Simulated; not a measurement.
LaCuSO: reading a single point

```
CELL_PARAMETERS angstrom
4.00787 0.00000 0.00000
0.00000 4.00787 0.00000
0.00000 0.00000 8.58105
ATOMIC_POSITIONS crystal
O 0.75000 0.25000 0.00000
O 0.25000 0.75000 0.00000
S 0.25000 0.25000 0.66780
S 0.75000 0.75000 0.33220
La 0.25000 0.25000 0.14671
La 0.75000 0.75000 0.85329
Cu 0.75000 0.25000 0.50000
Cu 0.25000 0.75000 0.50000
```

The numbers come from plane-wave PAW DFT: PBEsol, non-collinear spin, 420 eV, 6×6×3 Γ-centred k points, fermi-dirac occupations (width 0.1 eV). Nothing was relaxed.

The state carries no moments; the state need not be the lowest.

- Stress: The pressure is -5.9 GPa (compression positive), so with the atoms held at these fractions the cell would first shrink.
- Band edges: Within 0.7 eV of the edges, the states project mainly on Cu d (52 %) and S p (38 %) below the gap and on La d (24 %), Cu s (17 %) and La f (17 %) above it.
- Electronic structure: The gap is 1.63 eV, direct at the points sampled. A semilocal functional usually gives too small a gap.
- Charges: Bader charges in e: La +1.96, Cu +0.35, S -1.03, O -1.28. In the mean La gives up most and O takes most.

Origin: a known structure type with other elements, at an estimated volume, so it need not be a known compound. Caveats: f levels without a U or exact exchange are poorly placed.

Timing: the run behind this (8 atoms in its input) needed 92 s of wall time on 4 threads (processor not recorded). The program was a development build.
